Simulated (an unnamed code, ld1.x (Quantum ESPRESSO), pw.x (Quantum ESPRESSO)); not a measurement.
# Equation-of-state test of one PAW potential (Ta)

| Item | Value |
| --- | --- |
| Element | Ta |
| Generator | ld1.x (Quantum ESPRESSO) 7.5 |
| Type | PAW |
| Functional | PBE |
| Relativity | scalar-relativistic |
| Frozen core | [Xe] 4f14 |
| Valence charge | 5 |
| Reference configuration | 5d3 6s1 6p0 (charge +1) |
| Partial waves | 6s (bound): rcut 2.30, rcutus 2.75 bohr; 6s channel at -0.25 Ry: rcut 2.30, rcutus 2.75 bohr; 6p (bound, empty): rcut 2.80, rcutus 3.65 bohr; 6p channel at 0.2 Ry: rcut 2.80, rcutus 3.65 bohr; 5d (bound): rcut 2.00, rcutus 2.40 bohr; 5d channel at -0.45 Ry: rcut 2.00, rcutus 2.40 bohr |
| Local potential | all-electron potential smoothed inside 3.58 bohr (lloc = -1) |
| Core correction | Bessel-smoothed model core, default radius (core density twice the valence density) |
| Augmentation charge | BG, radius 2.25 bohr |

Atomic tests: cutoffs needed: 18 Ry and 21 Ry (the cutoffs (Ry, on a coarse ladder) from which the occupation-weighted sum of valence levels, in a spherical-Bessel basis at the reference potential, stays within 10 and 1 mRy of its value at 400 Ry); ghost test: no extra level below or beside the all-electron valence levels (s, p, d, f tested) (spherical-Bessel basis up to 400 Ry, 20 bohr box); largest excitation error: -222 meV (all-electron minus pseudo) for 5d2 6s0 6p0, out of 7 test configurations.

Crystal test: sc Ta in pw.x 7.5, no spin, 12³ k-points, Fermi–Dirac smearing 0.01 Ry, cutoffs 40/320 Ry. The lattice is a test structure that the element need not adopt, and mesh and smearing are coarse.

pw.x input:

```
&control
  calculation='scf', prefix='x', pseudo_dir='./', outdir='./tmp', tstress=.true., disk_io='none'
/
&system
  ibrav=0, nat=1, ntyp=1, ecutwfc=40, ecutrho=320, nbnd=9,
  occupations='smearing', smearing='fd', degauss=0.01
/
&electrons
  conv_thr=1e-09, mixing_beta=0.4, electron_maxstep=70
/
ATOMIC_SPECIES
Ta 1.0 Ta.UPF
CELL_PARAMETERS angstrom
  2.73132247 0.00000000 0.00000000
  0.00000000 2.73132247 0.00000000
  0.00000000 0.00000000 2.73132247
ATOMIC_POSITIONS crystal
Ta 0.0000 0.0000 0.0000
K_POINTS automatic
12 12 12 0 0 0
```

```bash
pw.x < Ta.scf.in > Ta.scf.out
```

Q: How does the run end?

A: Failed: no self-consistency to 1e-9 Ry within 70 iterations. The largest radius (3.65 bohr) exceeds half the bond length (2.58 bohr), so the spheres overlap, which is one possible source of error among others. The log shows:

```
     scf convergence threshold =      1.0E-09
     Exchange-correlation= SLA  PW   PBX  PBC
     number of k points=    84  Fermi-Dirac smearing, width (Ry)=  0.0100
     iteration #  1     ecut=    40.00 Ry     beta= 0.40
     negative rho (up, down):  3.255E-01 0.000E+00
     total energy              =    -637.06544762 Ry
     estimated scf accuracy    <       0.89716807 Ry
     iteration #  2     ecut=    40.00 Ry     beta= 0.40
     negative rho (up, down):  6.789E+00 0.000E+00
     total energy              =    -632.93727612 Ry
     estimated scf accuracy    <      18.03699143 Ry
     iteration #  3     ecut=    40.00 Ry     beta= 0.40
     negative rho (up, down):  2.970E+00 0.000E+00
     total energy              =    -635.68570037 Ry
     estimated scf accuracy    <       0.30404578 Ry
     iteration #  4     ecut=    40.00 Ry     beta= 0.40
     negative rho (up, down):  6.692E+00 0.000E+00
     total energy              =    -634.86794479 Ry
     estimated scf accuracy    <       8.76727919 Ry
     [... 62 iterations left out ...]
     iteration # 67     ecut=    40.00 Ry     beta= 0.40
     negative rho (up, down):  4.160E+00 0.000E+00
     total energy              =    -636.27385003 Ry
     estimated scf accuracy    <       1.24212595 Ry
     iteration # 68     ecut=    40.00 Ry     beta= 0.40
     negative rho (up, down):  2.757E+00 0.000E+00
     total energy              =    -636.38665597 Ry
     estimated scf accuracy    <       0.17761053 Ry
     iteration # 69     ecut=    40.00 Ry     beta= 0.40
     negative rho (up, down):  7.396E+00 0.000E+00
     total energy              =    -633.51983724 Ry
     estimated scf accuracy    <      11.86386931 Ry
     iteration # 70     ecut=    40.00 Ry     beta= 0.40
     negative rho (up, down):  2.244E+00 0.000E+00
     total energy              =    -634.95832649 Ry
     estimated scf accuracy    <       1.36470910 Ry
     convergence NOT achieved after  70 iterations: stopping
     Message from routine punch:
     Nothing written, as per user request (disk_io='none')
```
